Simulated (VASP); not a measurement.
The system is YP.

```
Y P
1.0
     0.00000    3.11111    3.11111
     3.11111    0.00000    3.11111
     3.11111    3.11111    0.00000
Y P
1 1
Direct
  0.00000 0.00000 0.00000
  0.25000 0.25000 0.25000
```

The cell comes from a database or a generator and needn't be the stable form of this composition.

The cell isn't the ideal one: cell and atoms relaxed from a first guess.

* Program: VASP 6.6.1
* Task: relaxation of cell and atoms
* Functional: PBE
* Potentials or basis: VASP PAW PBE potentials, release 64 (Y_sv, P)
* Cutoff: 600 eV
* k mesh: 9 × 9 × 9
* Occupations: fermi-dirac, width 0.05 eV
* Spin: no spin polarisation

At the start: pressure 1.9 GPa; volume 30.11 Å³/atom.

Q: How do energy, volume and symmetry change on relaxing?

A: Over 3 steps the energy falls by 5.5 meV/atom and the volume is 31.08 Å³/atom (+3.2 %); space group F-43m (No. 216, to 0.05 Å).

The path:
```tsv
step	energy change (eV)	largest force (eV/Å)	pressure (GPa)	volume (Å³)
1	0.0000	0.0000	1.90	60.23
2	-0.0069	0.0000	-1.05	63.39
3	-0.0111	0.0000	-0.01	62.15
```

Final structure:
```xyz
2
Lattice="0.0000 3.1440 3.1440 3.1440 0.0000 3.1440 3.1440 3.1440 0.0000" Properties=species:S:1:pos:R:3 pbc="T T T"
Y     0.0000    0.0000    0.0000
P     1.5720    1.5720    1.5720
```

Time and hardware: the PBE cell relaxation behind this (2 atoms in its input) took 2 min of wall time on one MPI rank of Intel Xeon 6975P-C (Granite Rapids). The command was `mpirun -np 1 vasp_std > vasp.out`. The host was shared with other jobs, which can slow a run.
